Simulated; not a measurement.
CaS in the rocksalt structure, relaxed with r2SCAN. It is cubic, Fm-3m (No. 225); a = 5.696 Å in the conventional setting, 23.10 Å³ an atom. Ca is surrounded by 6 S at 2.85 Å; S is surrounded by 6 Ca at 2.85 Å.

The axes x, y and z are those of this cell:
```
CELL_PARAMETERS angstrom
0.00000 2.84795 2.84795
2.84795 0.00000 2.84795
2.84795 2.84795 0.00000
ATOMIC_POSITIONS crystal
Ca 0.00000 0.00000 0.00000
S 0.50000 0.50000 0.50000
```

Unstrained: The PBE gap is indirect, 2.363 eV (Γ to X), below the direct gap of 3.169 eV at X. r2SCAN gives an indirect gap of 2.801 eV, from Γ to X; the least direct gap is 3.629 eV at X. HSE06 gives an indirect gap of 3.411 eV, from Γ to X; the least direct gap is 4.317 eV at X. Meshes: PBE 8×8×8, r2SCAN 8×8×8, HSE06 6×6×6. Strains are changes of length per length, and xy shears are angles. After each strain the atoms were relaxed again with r2SCAN within the symmetry that the strain leaves, so tilts or polar shifts that break it weren't tested; points keep the names that they have in the unstrained zone. Spin-unpolarised throughout; all numbers are computed.

**Question.** One strain changed the r2SCAN stress by xx +0.02, yy +0.02, zz -0.03, xy -1.09 GPa (compression positive) and the gap by -0.083 eV (PBE), -0.088 eV (r2SCAN), -0.089 eV (HSE06). Which kind of strain was it, and roughly how large?

**Answer.** Xy shear, engineering strain (angle) +3.0 %. The pattern of the stress gives the kind; the size needs the stiffness, so it is an estimate.

**Question.** Apply uniaxial +5.0 % along [111], other directions held. How far does the gap move, against the unstrained cell?

**Answer.** PBE: the gap goes from 2.363 to 2.365 eV (+0.002 eV); with r2SCAN the top three valence levels at Γ, degenerate before, become 2+1 from the top over 269 meV. r2SCAN: the gap goes from 2.801 to 2.801 eV (0.000 eV). HSE06: the gap goes from 3.411 to 3.415 eV (+0.004 eV). The r2SCAN energy rises by 19.2 meV an atom.

**Question.** Estimate what uniaxial +2.5 % along z, other directions held does to the gap.

**Answer.** PBE: the gap goes from 2.363 to 2.409 eV (+0.046 eV); with r2SCAN the top three valence levels at Γ, degenerate before, become 2+1 from the top over 14 meV. r2SCAN: the gap goes from 2.801 to 2.847 eV (+0.046 eV). HSE06: the gap goes from 3.411 to 3.464 eV (+0.053 eV). The r2SCAN energy rises by 5.6 meV an atom.

**Question.** Estimate what isotropic +1.0 % on every length does to the gap.

**Answer.** PBE: the gap goes from 2.363 to 2.427 eV (+0.064 eV). r2SCAN: the gap goes from 2.801 to 2.866 eV (+0.065 eV). HSE06: the gap goes from 3.411 to 3.480 eV (+0.069 eV). The r2SCAN energy rises by 3.9 meV an atom.

**Question.** One strain changed the r2SCAN stress by xx -6.63, yy -6.63, zz -6.63 GPa (compression positive) and the gap by +0.253 eV (PBE), +0.259 eV (r2SCAN), +0.275 eV (HSE06). Which kind of strain was it, and roughly how large?

**Answer.** Isotropic +5.0 % on every length. The pattern of the stress gives the kind; the size needs the stiffness, so it is an estimate.

The meshes of the hybrids are coarse, so their gaps aren't converged to the digits shown.

The splittings at Γ are without spin-orbit coupling, which regroups them where it is of like size or larger.

Wall-clock times with 2 atoms in the input: PBE single point (6 runs), 0.84 to 2 s each; r2SCAN single point (6 runs), 1.9 to 5.1 s each; HSE06 single point (6 runs), 36 to 50 s each. They ran on 2 threads of Arm Neoverse V1. Launch command: `dft run input.yaml --threads 2 --pin off --max-ram 2211MiB --backend cpu --events-out ev --progress --plain --runs-dir out`. This isn't a like-for-like benchmark. The hosts were shared with other jobs. The program was a development build.
